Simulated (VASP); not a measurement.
VASP inputs for BeS (wurtzite)

INCAR

```
METAGGA = R2SCAN
LASPH = .TRUE.
PREC = Accurate
IBRION = -1
LCHARG = .TRUE.
NSW = 0
NBANDS = 16
LREAL = .FALSE.
SIGMA = 0.01
ISMEAR = 0
EDIFF = 1E-7
LWAVE = .FALSE.
ALGO = Normal
ISIF = 2
ENCUT = 520
NELM = 120
LELF = .TRUE.
```

KPOINTS

```
KPOINTS created by Atomic Simulation Environment
0
Gamma
12 12 4
0 0 0
```

KPOINTS_OPT

```
special points
6
Reciprocal
0.0000000000 0.0000000000 0.0000000000 1
0.5000000000 0.0000000000 0.0000000000 1
0.3333333333 0.3333333333 0.0000000000 1
0.0000000000 0.0000000000 0.5000000000 1
0.5000000000 0.0000000000 0.5000000000 1
0.3333333333 0.3333333333 0.5000000000 1
```

POSCAR

```
Be S
 1.0000000000000000
     3.4341094034021240    0.0000000000000000   -0.0000000000000000
    -1.7170547017010620    2.9740259827212623    0.0000000000000000
     0.0000000000000000    0.0000000000000000    5.6603620446649714
 Be  S
   2   2
Cartesian
 -0.0000000000000000  1.9826839884808414  0.0028707968597510
  1.7170547017010613  0.9913419942404207  2.8330518191922356
 -0.0000000000000000  1.9826839884808414  2.1197649698896135
  1.7170547017010613  0.9913419942404207  4.9499459922220987
```

VASP ran with the recommended PBE PAW datasets (16 valence electrons in the cell).

Question: What does this run give?

Answer: gap between bands v and c 4.10 eV; least direct gap 5.66 eV; pressure 0.3 GPa.

Band v is the last that the valence electrons fill when counted band by band, and c is the next. Levels in eV from the top of v:

```csv
point,v−1,v,c,c+1
Γ,0.00,0.00,5.74,6.05
M,-2.32,-1.13,4.53,5.79
K,-3.00,-3.00,4.10,9.30
A,-0.63,-0.63,6.07,6.07
L,-2.03,-2.03,4.67,4.67
H,-1.64,-1.64,6.02,6.02
```

Time and hardware: the r2SCAN single point behind this (4 atoms in its input) took 92 s on one MPI rank of Intel Xeon 6975P-C. Command: `mpirun -np 1 vasp_std`. The host was shared, so the time is rough.
